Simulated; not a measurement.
Two states of EuCl$_{2}$

```
CELL_PARAMETERS angstrom
3.47307 3.47307 0.00000
-3.47307 3.47307 0.00000
0.00000 0.00000 6.94613
ATOMIC_POSITIONS crystal
Eu 0.00000 0.00000 0.00000
Eu 0.50000 0.50000 0.50000
Cl 0.50000 0.00000 0.25000
Cl 0.00000 0.50000 0.75000
Cl 0.50000 0.00000 0.75000
Cl 0.00000 0.50000 0.25000
```

The numbers come from plane-wave PAW DFT: PBE, 420 eV, 5×5×4 Γ-centred k points, gaussian occupations (width 0.0125 eV). Nothing was relaxed.

State A: Eu1 down, Eu2 down (collinear spin). State B: Eu1 up, Eu2 down (collinear spin).

Compare the two self-consistent states.

They are level within 1 meV an atom.

```json
{"state": "A", "free energy (meV/atom)": "0.0", "largest moment in a small sphere (μB)": "6.88", "net moment (μB/cell)": "14.00", "gap on mesh (eV)": "1.11", "pressure (GPa)": "0.7", "largest force (eV/Å)": "0.00"}
{"state": "B", "free energy (meV/atom)": "0.6", "largest moment in a small sphere (μB)": "6.87", "net moment (μB/cell)": "0.00", "gap on mesh (eV)": "1.22", "pressure (GPa)": "0.7", "largest force (eV/Å)": "0.00"}
```

Origin: a known structure type with other elements, at an estimated volume, so it need not be a known compound. Caveats: an odd or shifted mesh can miss the band edges, so this level's true gap may be smaller; f shells without a U or exact exchange are poorly placed.

Of two timed runs behind this (inputs of 6 atoms), the shorter needed 39 s of wall time and the longer 59 s, on one thread (processor not recorded). The program was a development build.
